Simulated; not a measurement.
## Charge transition levels of an added Si started as a split pair with an O atom in α-quartz SiO2

Supercell of 73 atoms (a = 9.902 Å, b = 9.902 Å, c = 10.886 Å, α = 90.00°, β = 90.00°, γ = 120.00°), the single k point (¼, ¼, ¼) without its symmetry partners, the program with PAW and plane waves, without spin–orbit coupling. Each charge state was relaxed with PBEsol; other functionals are single points on PBEsol atoms; where several starts ran, each row takes the lowest. The valence top and gap of the host come from its small cell on a dense mesh, with the band extrema sought between the mesh points, lined up by the mean potential. Energies hold the monopole and alignment terms (assumed dielectric constant 4.5) and put the Fermi level at the host's valence top.

PBEsol (host gap 5.72 eV):

```tsv
charge	energy less that of q = +4 (eV)	moment (μB)	nearest atoms to the placed atom or the middle of the vacant sites (Å)
+4	0.000	0 (no spin)	O 1.82, O 1.82, O 1.84, O 1.84
+3	0.646	1.0	O 1.72, O 1.79, O 1.81, O 2.46
+2	0.260	0 (no spin)	O 1.88, O 1.99, O 2.16, O 2.43
+1	3.213	1.0	O 1.96, O 2.35, O 2.47, O 2.72
0	6.248	0 (no spin)	O 1.69, Si 2.31, O 2.55, Si 2.85
−1	10.886	1.0	O 1.73, Si 2.26, Si 2.46, O 2.85
```

Question: Where do the PBEsol transition levels lie? A level (q/q′) is [E(q′) − E(q)]/(q − q′).

Answer: Among the charges computed, from the valence top: (+4/+2) at 0.13 eV; (+2/+1) at 2.95 eV; (+1/0) at 3.03 eV; (0/−1) at 4.64 eV. The state +3 is never the lowest among those computed.

HSE06 (host gap 7.67 eV):

| charge | energy less that of q = +4 (eV) | moment (μB) | nearest atoms to the placed atom or the middle of the vacant sites (Å) |
| --- | --- | --- | --- |
| +4 | 0.000 | 0 (no spin) | O 1.82, O 1.82, O 1.84, O 1.84 |
| +3 | 1.698 | 1.0 | O 1.72, O 1.79, O 1.81, O 2.46 |
| +2 | 2.442 | 0 (no spin) | O 1.88, O 1.99, O 2.16, O 2.43 |
| +1 | 6.491 | 1.0 | O 1.96, O 2.35, O 2.47, O 2.72 |
| 0 | 10.791 | 0 (no spin) | O 1.69, Si 2.31, O 2.55, Si 2.85 |
| −1 | 16.681 | 1.0 | O 1.73, Si 2.26, Si 2.46, O 2.85 |

Question: Where do the HSE06 transition levels lie? A level (q/q′) is [E(q′) − E(q)]/(q − q′).

Answer: Among the charges computed, from the valence top: (+4/+2) at 1.22 eV; (+2/+1) at 4.05 eV; (+1/0) at 4.30 eV; (0/−1) at 5.89 eV. The state +3 is never the lowest among those computed.

Question: By HSE06 the formation energies against the elements at the valence top are -5.08 eV (q = +4), -3.38 eV (q = +3), -2.64 eV (q = +2), 1.41 eV (q = +1), 5.71 eV (q = 0), 11.61 eV (q = −1). Which of these states is stable with the Fermi level 5.75 eV above the valence top?

Answer: E(q) + q·E_F gives 17.92 eV (q = +4), 13.87 eV (q = +3), 8.86 eV (q = +2), 7.16 eV (q = +1), 5.71 eV (q = 0), 5.86 eV (q = −1), so q = 0.

A level within a few tenths of an eV of an edge may be shallow, or near the edge only because that functional's gap is too small. A cell of this size at one k point can't place a shallow carrier.

Each state relaxed from few starts and may have missed a lower structure; the structure can change with the charge, also beyond the atoms listed.

The alignment term reaches 0.76 eV here, and the levels are uncertain by a good part of that.

The added Si behaves as a multivalent donor over much of the gap, with +2 the lowest computed state between 1.22 and 4.05 eV in HSE06. Both functionals skip +3, the signature of negative effective correlation: two +3 centres gain energy by disproportionating into +4 and +2. The probable reason is the preference of silicon for an empty or a paired 3s shell, with Si(II) keeping a lone pair, helped by the strong relaxation of the surrounding oxygens. Even the shortest Si–O contacts in +4 and +2 are long for silica, as expected when network oxygens already bonded to two Si atoms donate to a third.

In the neutral state a Si neighbour at 2.31 Å points to a Si–Si bond, so the added electrons probably enter covalent bonding rather than remaining on an isolated ion. The +1 state is lowest only between 4.05 and 4.30 eV in HSE06, too narrow a window to establish whether it is stable or is also bypassed in favour of +2 and neutral.

Time and hardware: 20 of the runs behind this (inputs of 2 to 73 atoms) needed 2.1 s to 23 min of wall time each (median 22 s), on 2 to 8 threads of Arm Neoverse V2 (where recorded), plus one NVIDIA GB300 GPU for 13 of the runs. For example: PBEsol single point (4 runs, 2 to 72 atoms), 2.1 to 27 s each on 7 to 8 threads, plus one NVIDIA GB300 GPU for 2 of the runs; PBEsol relaxation (5 runs, 73 atoms), 15 s to 10 min each on 8 threads, plus one NVIDIA GB300 GPU for 4 of the runs; HSE06 single point (10 runs, 2 to 73 atoms), 3.9 s to 23 min each on 2 to 8 threads, plus one NVIDIA GB300 GPU for 6 of the runs. This isn't a like-for-like benchmark. Some machines were shared, so the times are rough. The program was a development build.
